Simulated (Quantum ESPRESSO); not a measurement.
Write the native input for Quantum ESPRESSO 7.5 that does the following.

```yaml
Task: single point
Functional: PBE
Potentials_or_basis: SSSP 1.3 efficiency PBE
Cutoff: 952 eV
Density_cutoff: 7619 eV
k_mesh: 9 × 9 × 9
Occupations: fermi-dirac, width 0.05 eV
Spin: no spin polarisation
Mixing_beta: 0.5
Most_SCF_iterations: 120
SCF_threshold: 4e-10 Ry
```

The system is GaAs.

```
Ga As
1.0
     0.00000    2.69589    2.69589
     2.69589    0.00000    2.69589
     2.69589    2.69589    0.00000
Ga As
1 1
Direct
  0.98561 0.01060 0.99575
  0.48661 0.49743 0.50321
```

The cell was built by a generator and needn't be a form met in nature.

The cell isn't the ideal one: atoms moved at random, drawn with an rms of 0.05 Å.

The input as run:

pw.in

```
&CONTROL
  calculation = 'scf'
  prefix = 'pwscf'
  outdir = './tmp'
  pseudo_dir = './pseudo'
  tprnfor = .true.
  tstress = .true.
  disk_io = 'nowf'
/
&SYSTEM
  ibrav = 0
  nat = 2
  ntyp = 2
  ecutwfc = 70
  ecutrho = 560
  nbnd = 15
  occupations = 'smearing'
  smearing = 'fd'
  degauss = 0.00367493
/
&ELECTRONS
  conv_thr = 4d-10
  electron_maxstep = 120
  mixing_beta = 0.5
/
ATOMIC_SPECIES
Ga    69.7230 Ga.pbe-dn-kjpaw_psl.1.0.0.UPF
As    74.9216 As.pbe-n-rrkjus_psl.0.2.UPF
CELL_PARAMETERS angstrom
   0.0000000000    2.6958900000    2.6958900000
   2.6958900000    0.0000000000    2.6958900000
   2.6958900000    2.6958900000    0.0000000000
ATOMIC_POSITIONS crystal
Ga    -0.0143920000    0.0106050000   -0.0042500000
As     0.4866050000    0.4974330000    0.5032150000
K_POINTS automatic
9 9 9 0 0 0
```

Potentials or basis: SSSP 1.3 efficiency PBE.

Command:

```bash
$ OMP_NUM_THREADS=1 pw.x -in pw.in > pw.out
```

Results of the run:

```json
{
  "Pressure": "0.1 GPa",
  "Largest force": "0.068 eV/Å",
  "Band gap on the k mesh": "none (metal or under the smearing width)"
}
```

Run time: 6.9 min on 1 thread of Arm Neoverse V1 (shared host), peak memory 0.46 GiB.
